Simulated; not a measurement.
## The perfect (8,0) GaN nanotube

What gap, if any, does the (8,0) GaN nanotube have, and how does it change under strain?

Method: DFT PBE, plane waves, PAW; relaxation of a wire's period, in the first sound run; inputs show where later runs differ.

Report form: the programs' logs are mostly left out.

### Step 1. The structure

The cell holds 32 atoms: 16 Ga and 16 N. Cell: a = 14.960 Å, b = 14.960 Å, c = 5.550 Å, α = 90.0°, β = 90.0°, γ = 90.0°. Vacuum lies along a and b. The structure's axis is c.

As a file:

```xyz
32
Lattice="14.9600 0.0000 0.0000 0.0000 14.9600 0.0000 0.0000 0.0000 5.5500" Properties=species:S:1:pos:R:3
Ga    3.4000    7.4798    0.0000
Ga    4.5950   10.3647    0.0000
Ga    4.5950    4.5950    0.0000
Ga    7.4798   11.5597    0.0000
Ga    7.4798    3.4000    0.0000
Ga   10.3647   10.3647    0.0000
Ga   10.3647    4.5950    0.0000
Ga   11.5597    7.4798    0.0000
N     3.4000    7.4798    1.8500
N     4.5950   10.3647    1.8500
N     4.5950    4.5950    1.8500
N     7.4798   11.5597    1.8500
N     7.4798    3.4000    1.8500
N    10.3647   10.3647    1.8500
N    10.3647    4.5950    1.8500
N    11.5597    7.4798    1.8500
Ga    3.7106    9.0411    2.7750
Ga    3.7106    5.9185    2.7750
Ga    5.9185   11.2491    2.7750
Ga    5.9185    3.7106    2.7750
Ga    9.0411   11.2491    2.7750
Ga    9.0411    3.7106    2.7750
Ga   11.2491    9.0411    2.7750
Ga   11.2491    5.9185    2.7750
N     3.7106    9.0411    4.6250
N     3.7106    5.9185    4.6250
N     5.9185   11.2491    4.6250
N     5.9185    3.7106    4.6250
N     9.0411   11.2491    4.6250
N     9.0411    3.7106    4.6250
N    11.2491    9.0411    4.6250
N    11.2491    5.9185    4.6250
```

### Step 2. Relaxing the period

Band widths follow the bond lengths, so the wire is relaxed first. The atoms and the third cell vector are free; the box across stays fixed as vacuum. A Fermi-Dirac smearing is set since the result may be a metal. The pressure printed is a third of the stress's trace over the whole box, vacuum included; only the stress along the axis is relaxed.

File input.yaml:

```yaml
crystal:
  lattice:
    - [14.96, 0.0, 0.0]
    - [0.0, 14.96, 0.0]
    - [0.0, 0.0, 5.55]
  atoms:
    - { symbol: Ga, position: [0.227272727, 0.499988892, 0.0] }
    - { symbol: Ga, position: [0.307149443, 0.692828342, 0.0] }
    - { symbol: Ga, position: [0.307149443, 0.307149443, 0.0] }
    - { symbol: Ga, position: [0.499988892, 0.772705057, 0.0] }
    - { symbol: Ga, position: [0.499988892, 0.227272727, 0.0] }
    - { symbol: Ga, position: [0.692828342, 0.692828342, 0.0] }
    - { symbol: Ga, position: [0.692828342, 0.307149443, 0.0] }
    - { symbol: Ga, position: [0.772705057, 0.499988892, 0.0] }
    - { symbol: "N", position: [0.227272727, 0.499988892, 0.333333333] }
    - { symbol: "N", position: [0.307149443, 0.692828342, 0.333333333] }
    - { symbol: "N", position: [0.307149443, 0.307149443, 0.333333333] }
    - { symbol: "N", position: [0.499988892, 0.772705057, 0.333333333] }
    - { symbol: "N", position: [0.499988892, 0.227272727, 0.333333333] }
    - { symbol: "N", position: [0.692828342, 0.692828342, 0.333333333] }
    - { symbol: "N", position: [0.692828342, 0.307149443, 0.333333333] }
    - { symbol: "N", position: [0.772705057, 0.499988892, 0.333333333] }
    - { symbol: Ga, position: [0.248032009, 0.60435285, 0.5] }
    - { symbol: Ga, position: [0.248032009, 0.395624934, 0.5] }
    - { symbol: Ga, position: [0.395624934, 0.751945775, 0.5] }
    - { symbol: Ga, position: [0.395624934, 0.248032009, 0.5] }
    - { symbol: Ga, position: [0.60435285, 0.751945775, 0.5] }
    - { symbol: Ga, position: [0.60435285, 0.248032009, 0.5] }
    - { symbol: Ga, position: [0.751945775, 0.60435285, 0.5] }
    - { symbol: Ga, position: [0.751945775, 0.395624934, 0.5] }
    - { symbol: "N", position: [0.248032009, 0.60435285, 0.833333333] }
    - { symbol: "N", position: [0.248032009, 0.395624934, 0.833333333] }
    - { symbol: "N", position: [0.395624934, 0.751945775, 0.833333333] }
    - { symbol: "N", position: [0.395624934, 0.248032009, 0.833333333] }
    - { symbol: "N", position: [0.60435285, 0.751945775, 0.833333333] }
    - { symbol: "N", position: [0.60435285, 0.248032009, 0.833333333] }
    - { symbol: "N", position: [0.751945775, 0.60435285, 0.833333333] }
    - { symbol: "N", position: [0.751945775, 0.395624934, 0.833333333] }
kpoints:
  mp_grid: { grid: [1, 1, 15] }
scf:
  occupations: { method: fermi_dirac, width: 0.05 }
hamiltonian:
  xc: pbe
relax:
  cell: { fix: [a, b, alpha, beta, gamma] }
  max_steps: 45
  f_tol: 0.03
```

Started as:

```
dft run input.yaml --threads 4 --pin off --max-ram 16384MiB --backend cpu --events-out ev --progress --plain --runs-dir out
```

It took 4.4 min on 4 threads of Arm Neoverse V1, shared host; peak memory 4.1 GiB.

The steps of the relaxation:

```
step  energy less that of the first step (eV)  largest force component (eV/Å)  pressure (GPa)  volume (Å³)
   1                                   0.0000                          0.6371            1.19      1242.10
   2                                  -0.6567                          0.1632            0.46      1239.56
   3                                  -0.7077                          0.0126           -0.11      1237.59
   4                                  -0.7091                          0.0055            0.01      1237.14
  5*                                  -0.7051                          0.0055            0.01      1237.14
```

Relaxation steps marked * repeat the geometry before them on a plane-wave basis chosen anew for their cell, so energy and pressure can jump there.

Forces are held to the 8 operations that the run works with; a distortion that breaks them can't arise in this run.

```
cell as run  before  after  change
      c (Å)   5.550  5.528  -0.4 %
```

The atoms that moved most (Å, along periodic axes as changes of fractional coordinates times the final cell, across vacuum about the mean position):

```
atom      dx      dy     dz  length
 N11  -0.103  -0.103  0.005   0.146
 N10  -0.103   0.103  0.005   0.146
 N15   0.103  -0.103  0.005   0.146
 N14   0.103   0.103  0.005   0.146
 N29   0.056   0.134  0.005   0.145
 N31   0.134   0.056  0.005   0.145
 N27  -0.056   0.134  0.005   0.145
 N32   0.134  -0.056  0.005   0.145
```

The relaxed structure:

```xyz
32
Lattice="14.9600 0.0000 0.0000 0.0000 14.9600 0.0000 0.0000 0.0000 5.5279" Properties=species:S:1:pos:R:3
Ga    3.3925    7.4798   -0.0051
Ga    4.5894   10.3703   -0.0051
Ga    4.5894    4.5894   -0.0051
Ga    7.4798   11.5671   -0.0051
Ga    7.4798    3.3925   -0.0051
Ga   10.3703   10.3703   -0.0051
Ga   10.3703    4.5894   -0.0051
Ga   11.5671    7.4798   -0.0051
N     3.2553    7.4798    1.8477
N     4.4920   10.4677    1.8478
N     4.4920    4.4920    1.8478
N     7.4798   11.7044    1.8477
N     7.4798    3.2553    1.8477
N    10.4677   10.4677    1.8478
N    10.4677    4.4920    1.8478
N    11.7044    7.4798    1.8477
Ga    3.7034    9.0442    2.7588
Ga    3.7034    5.9155    2.7588
Ga    5.9155   11.2562    2.7588
Ga    5.9155    3.7034    2.7588
Ga    9.0442   11.2562    2.7588
Ga    9.0442    3.7034    2.7588
Ga   11.2562    9.0442    2.7588
Ga   11.2562    5.9155    2.7588
N     3.5764    9.0967    4.6117
N     3.5764    5.8629    4.6117
N     5.8629   11.3833    4.6117
N     5.8629    3.5764    4.6117
N     9.0967   11.3833    4.6117
N     9.0967    3.5764    4.6117
N    11.3833    9.0967    4.6117
N    11.3833    5.8629    4.6117
```

This step gave:

| Item | Value |
| --- | --- |
| cell length along the wire | 5.528 Å |

The cell's length comes to 5.528 Å with spin left out.

### Step 3. Bands of the perfect wire

This step: DFT PBE, plane waves, PAW; bands of a perfect wire.

At the relaxed period the bands are computed along the axis; those that cross an energy going forward count the channels that a perfect wire would open there.

File input.yaml:

```yaml
crystal:
  lattice:
    - [14.96, 0.0, 0.0]
    - [0.0, 14.96, 0.0]
    - [0.0, 0.0, 5.5278547226]
  atoms:
    - { symbol: Ga, position: [0.2267742, 0.499988892, 0.999068478] }
    - { symbol: Ga, position: [0.306775657, 0.693202127, 0.999075493] }
    - { symbol: Ga, position: [0.306775657, 0.306775657, 0.999075493] }
    - { symbol: Ga, position: [0.499988892, 0.773203585, 0.999068478] }
    - { symbol: Ga, position: [0.499988892, 0.2267742, 0.999068478] }
    - { symbol: Ga, position: [0.693202127, 0.693202127, 0.999075493] }
    - { symbol: Ga, position: [0.693202127, 0.306775657, 0.999075493] }
    - { symbol: Ga, position: [0.773203585, 0.499988892, 0.999068478] }
    - { symbol: "N", position: [0.217597323, 0.499988892, 0.334255385] }
    - { symbol: "N", position: [0.300265508, 0.699712277, 0.334266558] }
    - { symbol: "N", position: [0.300265508, 0.300265508, 0.334266558] }
    - { symbol: "N", position: [0.499988892, 0.782380462, 0.334255385] }
    - { symbol: "N", position: [0.499988892, 0.217597323, 0.334255385] }
    - { symbol: "N", position: [0.699712277, 0.699712277, 0.334266558] }
    - { symbol: "N", position: [0.699712277, 0.300265508, 0.334266558] }
    - { symbol: "N", position: [0.782380462, 0.499988892, 0.334255385] }
    - { symbol: Ga, position: [0.247554825, 0.604556441, 0.499071491] }
    - { symbol: Ga, position: [0.247554825, 0.395421343, 0.499071491] }
    - { symbol: Ga, position: [0.395421343, 0.752422959, 0.499071491] }
    - { symbol: Ga, position: [0.395421343, 0.247554825, 0.499071491] }
    - { symbol: Ga, position: [0.604556441, 0.752422959, 0.499071491] }
    - { symbol: Ga, position: [0.604556441, 0.247554825, 0.499071491] }
    - { symbol: Ga, position: [0.752422959, 0.604556441, 0.499071491] }
    - { symbol: Ga, position: [0.752422959, 0.395421343, 0.499071491] }
    - { symbol: "N", position: [0.239061663, 0.608069792, 0.834262218] }
    - { symbol: "N", position: [0.239061663, 0.391907992, 0.834262218] }
    - { symbol: "N", position: [0.391907992, 0.760916121, 0.834262218] }
    - { symbol: "N", position: [0.391907992, 0.239061663, 0.834262218] }
    - { symbol: "N", position: [0.608069792, 0.760916121, 0.834262218] }
    - { symbol: "N", position: [0.608069792, 0.239061663, 0.834262218] }
    - { symbol: "N", position: [0.760916121, 0.608069792, 0.834262218] }
    - { symbol: "N", position: [0.760916121, 0.391907992, 0.834262218] }
kpoints:
  mp_grid: { grid: [1, 1, 15] }
  band_path: { path: ["Γ", Z], npoints: 90 }
scf:
  occupations: { method: fermi_dirac, width: 0.05 }
hamiltonian:
  xc: pbe
output:
  dos: { e_range: [-5, 4] }
  write_potential: true
  write_density: true
  volumetric_format: npy
```

The job ended after 9.4 min (4 threads; peak memory 11 GiB; 37 min of CPU time).

Numbers from this step:

```yaml
band_gap: 1.918 eV
```

Electronic bands along the path, in eV, zero at the Fermi level; v1 is the highest filled band, c1 the lowest empty one:

```csv
point,v4,v3,v2,v1,c1,c2,c3,c4
Γ,-1.13,-1.12,-1.00,-1.00,0.91,1.77,1.77,2.71
halfway,-1.29,-1.29,-1.15,-1.15,1.74,2.36,2.36,2.89
Z,-1.51,-1.51,-1.26,-1.26,2.84,2.85,3.31,3.31
```

The gap is 1.92 eV, with spin left out.

The path shows a direct gap of 1.92 eV (valence top at Γ, conduction bottom at Γ).

### Step 4. Strain along the wire, period over the relaxed period 0.96, k-mesh 1×1×12

This step: DFT PBE, plane waves, PAW; relaxation at a fixed period.

The period is set to 0.96 times the relaxed one and the atoms relax within it: strain changes bond lengths and angles, which shifts the bands against each other. Against the first PBE run of this kind, the mesh along the wire has 12 points against 15.

The cell differs from the one that the last finished run ended in (c 5.528 → 5.307 Å).

input.yaml, as its differences from that of step 3:

```diff
@@ -4,3 +4,3 @@
     - [0.0, 14.96, 0.0]
-    - [0.0, 0.0, 5.5278547226]
+    - [0.0, 0.0, 5.3067405337]
   atoms:
@@ -39,3 +39,3 @@
 kpoints:
-  mp_grid: { grid: [1, 1, 15] }
+  mp_grid: { grid: [1, 1, 12] }
   band_path: { path: ["Γ", Z], npoints: 90 }
@@ -45,6 +45,6 @@
   xc: pbe
+relax:
+  max_steps: 40
+  f_tol: 0.02
 output:
-  dos: { e_range: [-5, 4] }
-  write_potential: true
-  write_density: true
-  volumetric_format: npy
+  stress: true
```

Run time: 10 min. Hardware: 4 threads; peak memory 11 GiB.

Relaxation path:

| step | energy less that of the first step (eV) | largest force component (eV/Å) |
| --- | --- | --- |
| 1 | 0.0000 | 0.9327 |
| 2 | -0.3446 | 0.5896 |
| 3 | -0.5248 | 0.0416 |
| 4 | -0.5279 | 0.0078 |

The run keeps the 8 symmetry operations that it works with, so distortions that break them were not tested.

The atoms that moved most (Å):

| atom | dx | dy | dz | length |
| --- | --- | --- | --- | --- |
| N11 | -0.067 | -0.067 | 0.026 | 0.098 |
| N10 | -0.067 | 0.067 | 0.026 | 0.098 |
| N15 | 0.067 | -0.067 | 0.026 | 0.098 |
| N14 | 0.067 | 0.067 | 0.026 | 0.098 |
| N31 | 0.087 | 0.036 | 0.026 | 0.098 |
| N29 | 0.036 | 0.087 | 0.026 | 0.098 |
| N27 | -0.036 | 0.087 | 0.026 | 0.098 |
| N32 | 0.087 | -0.036 | 0.026 | 0.098 |

The relaxed structure:

```cif
data_structure
_symmetry_space_group_name_H-M 'P 1'
_symmetry_Int_Tables_number 1
_cell_length_a 14.9600
_cell_length_b 14.9600
_cell_length_c 5.3067
_cell_angle_alpha 90.000
_cell_angle_beta 90.000
_cell_angle_gamma 90.000
_cell_volume 1187.66
loop_
_atom_site_label
_atom_site_type_symbol
_atom_site_fract_x
_atom_site_fract_y
_atom_site_fract_z
_atom_site_occupancy
Ga1 Ga 0.22197 0.49999 0.99425 1
Ga2 Ga 0.30337 0.69661 0.99426 1
Ga3 Ga 0.30337 0.30337 0.99426 1
Ga4 Ga 0.49999 0.77801 0.99425 1
Ga5 Ga 0.49999 0.22197 0.99425 1
Ga6 Ga 0.69661 0.69661 0.99426 1
Ga7 Ga 0.69661 0.30337 0.99426 1
Ga8 Ga 0.77801 0.49999 0.99425 1
N9 N 0.21131 0.49999 0.33907 1
N10 N 0.29581 0.70417 0.33909 1
N11 N 0.29581 0.29581 0.33909 1
N12 N 0.49999 0.78866 0.33907 1
N13 N 0.49999 0.21131 0.33907 1
N14 N 0.70417 0.70417 0.33909 1
N15 N 0.70417 0.29581 0.33909 1
N16 N 0.78866 0.49999 0.33907 1
Ga17 Ga 0.24311 0.60640 0.49425 1
Ga18 Ga 0.24311 0.39358 0.49425 1
Ga19 Ga 0.39358 0.75687 0.49425 1
Ga20 Ga 0.39358 0.24311 0.49425 1
Ga21 Ga 0.60640 0.75687 0.49425 1
Ga22 Ga 0.60640 0.24311 0.49425 1
Ga23 Ga 0.75687 0.60640 0.49425 1
Ga24 Ga 0.75687 0.39358 0.49425 1
N25 N 0.23324 0.61048 0.83908 1
N26 N 0.23324 0.38950 0.83908 1
N27 N 0.38950 0.76673 0.83908 1
N28 N 0.38950 0.23324 0.83908 1
N29 N 0.61048 0.76673 0.83908 1
N30 N 0.61048 0.23324 0.83908 1
N31 N 0.76673 0.61048 0.83908 1
N32 N 0.76673 0.38950 0.83908 1
```

Numbers from this step:

```
band gap : 1.986 eV
```

Electronic bands along the path, in eV, zero at the Fermi level; v1 is the highest filled band, c1 the lowest empty one:

```csv
point,v4,v3,v2,v1,c1,c2,c3,c4
Γ,-1.17,-1.09,-1.09,-1.01,0.97,1.84,1.84,2.68
halfway,-1.42,-1.41,-1.24,-1.24,1.77,2.41,2.41,2.78
Z,-1.62,-1.62,-1.37,-1.37,2.81,2.81,3.27,3.27
```

The gap is 1.99 eV, against 1.92 eV under PBE at the relaxed period.

### Step 5. At a strained period, period over the relaxed period 0.98, k-mesh 1×1×12

The period is set to 0.98 times the relaxed one and the atoms relax within it: strain changes bond lengths and angles, which shifts the bands against each other. Against the first PBE run of this kind, the mesh along the wire has 12 points against 15.

The cell differs from the one that the last finished run ended in (c 5.307 → 5.417 Å).

input.yaml, as its differences from that of step 4:

```diff
@@ -4,3 +4,3 @@
     - [0.0, 14.96, 0.0]
-    - [0.0, 0.0, 5.3067405337]
+    - [0.0, 0.0, 5.4172976281]
   atoms:
```

It took 10 min on 4 threads; peak memory 11 GiB.

Relaxation path:

| step | energy less that of the first step (eV) | largest force component (eV/Å) |
| --- | --- | --- |
| 1 | 0.0000 | 0.3962 |
| 2 | -0.0759 | 0.2562 |
| 3 | -0.1131 | 0.0198 |
| 4 | -0.1131 | 0.0198 |

Forces are held to the 8 operations that the run works with; a distortion that breaks them can't arise in this run.

The atoms that moved most (Å):

| atom | dx | dy | dz | length |
| --- | --- | --- | --- | --- |
| N11 | -0.029 | -0.029 | 0.012 | 0.043 |
| N10 | -0.029 | 0.029 | 0.012 | 0.043 |
| N15 | 0.029 | -0.029 | 0.012 | 0.043 |
| N14 | 0.029 | 0.029 | 0.012 | 0.043 |
| N31 | 0.038 | 0.016 | 0.012 | 0.043 |
| N29 | 0.016 | 0.038 | 0.012 | 0.043 |
| N27 | -0.016 | 0.038 | 0.012 | 0.043 |
| N32 | 0.038 | -0.016 | 0.012 | 0.043 |

Final coordinates:

```xyz
32
Lattice="14.9600 0.0000 0.0000 0.0000 14.9600 0.0000 0.0000 0.0000 5.4173" Properties=species:S:1:pos:R:3
Ga    3.3561    7.4798    5.4002
Ga    4.5635   10.3962    5.4002
Ga    4.5635    4.5635    5.4002
Ga    7.4798   11.6036    5.4002
Ga    7.4798    3.3561    5.4002
Ga   10.3962   10.3962    5.4002
Ga   10.3962    4.5635    5.4002
Ga   11.6036    7.4798    5.4002
N     3.2141    7.4798    1.8228
N     4.4628   10.4969    1.8229
N     4.4628    4.4628    1.8229
N     7.4798   11.7456    1.8228
N     7.4798    3.2141    1.8228
N    10.4969   10.4969    1.8229
N    10.4969    4.4628    1.8229
N    11.7456    7.4798    1.8228
Ga    3.6697    9.0582    2.6915
Ga    3.6697    5.9015    2.6915
Ga    5.9015   11.2900    2.6915
Ga    5.9015    3.6697    2.6915
Ga    9.0582   11.2900    2.6915
Ga    9.0582    3.6697    2.6915
Ga   11.2900    9.0582    2.6915
Ga   11.2900    5.9015    2.6915
N     3.5383    9.1125    4.5315
N     3.5383    5.8472    4.5315
N     5.8472   11.4214    4.5315
N     5.8472    3.5383    4.5315
N     9.1125   11.4214    4.5315
N     9.1125    3.5383    4.5315
N    11.4214    9.1125    4.5315
N    11.4214    5.8472    4.5315
```

The electronic bands at the labelled points (eV, zero at the Fermi level; v1 is the highest filled band, c1 the lowest empty one):

```
  point     v4     v3     v2     v1    c1    c2    c3    c4
      Γ  -1.15  -1.14  -1.05  -1.05  0.96  1.82  1.82  2.71
halfway  -1.35  -1.35  -1.20  -1.20  1.77  2.40  2.40  2.84
      Z  -1.57  -1.57  -1.32  -1.31  2.82  2.83  3.31  3.32
```

The gap is 2.00 eV, against 1.92 eV under PBE at the relaxed period.

### Step 6. At a strained period, period over the relaxed period 1.02, k-mesh 1×1×11

The period is set to 1.02 times the relaxed one and the atoms relax within it: strain changes bond lengths and angles, which shifts the bands against each other. Against the first PBE run of this kind, the mesh along the wire has 11 points against 15.

The cell differs from the one that the last finished run ended in (c 5.417 → 5.638 Å).

input.yaml, as its differences from that of step 5:

```diff
@@ -4,3 +4,3 @@
     - [0.0, 14.96, 0.0]
-    - [0.0, 0.0, 5.4172976281]
+    - [0.0, 0.0, 5.638411817]
   atoms:
@@ -39,3 +39,3 @@
 kpoints:
-  mp_grid: { grid: [1, 1, 12] }
+  mp_grid: { grid: [1, 1, 11] }
   band_path: { path: ["Γ", Z], npoints: 90 }
```

Wall time 10 min (4 threads); peak memory 12 GiB.

Relaxation path:

| step | energy less that of the first step (eV) | largest force component (eV/Å) |
| --- | --- | --- |
| 1 | 0.0000 | 0.2683 |
| 2 | -0.0524 | 0.1826 |
| 3 | -0.0759 | 0.0114 |
| 4 | -0.0759 | 0.0114 |

Forces are held to the 8 operations that the run works with; a distortion that breaks them can't arise in this run.

The atoms that moved most (Å):

```csv
atom,dx,dy,dz,length
N16,-0.039,0.000,-0.011,0.041
N12,0.000,-0.039,-0.011,0.041
N9,0.039,0.000,-0.011,0.041
N13,0.000,0.039,-0.011,0.041
N26,0.036,0.015,-0.011,0.041
N28,0.015,0.036,-0.011,0.041
N25,0.036,-0.015,-0.011,0.041
N30,-0.015,0.036,-0.011,0.041
```

Final coordinates:

```xyz
32
Lattice="14.9600 0.0000 0.0000 0.0000 14.9600 0.0000 0.0000 0.0000 5.6384" Properties=species:S:1:pos:R:3
Ga    3.4246    7.4798    5.6440
Ga    4.6120   10.3477    5.6440
Ga    4.6120    4.6120    5.6440
Ga    7.4798   11.5351    5.6440
Ga    7.4798    3.4246    5.6440
Ga   10.3477   10.3477    5.6440
Ga   10.3477    4.6120    5.6440
Ga   11.5351    7.4798    5.6440
N     3.2945    7.4798    1.8739
N     4.5197   10.4400    1.8739
N     4.5197    4.5197    1.8739
N     7.4798   11.6651    1.8739
N     7.4798    3.2945    1.8739
N    10.4400   10.4400    1.8739
N    10.4400    4.5197    1.8739
N    11.6651    7.4798    1.8739
Ga    3.7330    9.0319    2.8248
Ga    3.7330    5.9277    2.8248
Ga    5.9277   11.2267    2.8248
Ga    5.9277    3.7330    2.8248
Ga    9.0319   11.2267    2.8248
Ga    9.0319    3.7330    2.8248
Ga   11.2267    9.0319    2.8248
Ga   11.2267    5.9277    2.8248
N     3.6126    9.0817    4.6931
N     3.6126    5.8779    4.6931
N     5.8779   11.3471    4.6931
N     5.8779    3.6126    4.6931
N     9.0817   11.3471    4.6931
N     9.0817    3.6126    4.6931
N    11.3471    9.0817    4.6931
N    11.3471    5.8779    4.6931
```

The gap is 1.81 eV, against 1.92 eV under PBE at the relaxed period.

[end of part 1 of 2]

[Logs are printed without paths, hosts, clocks, repeated set-up lines and the standing remarks that a program may print on its own settings, such as how far it seeks lower states.]

[Hosts, paths, dates, database ids (printed as entryN), source tags and the programs' standing remarks are cut or masked in the printed files.]
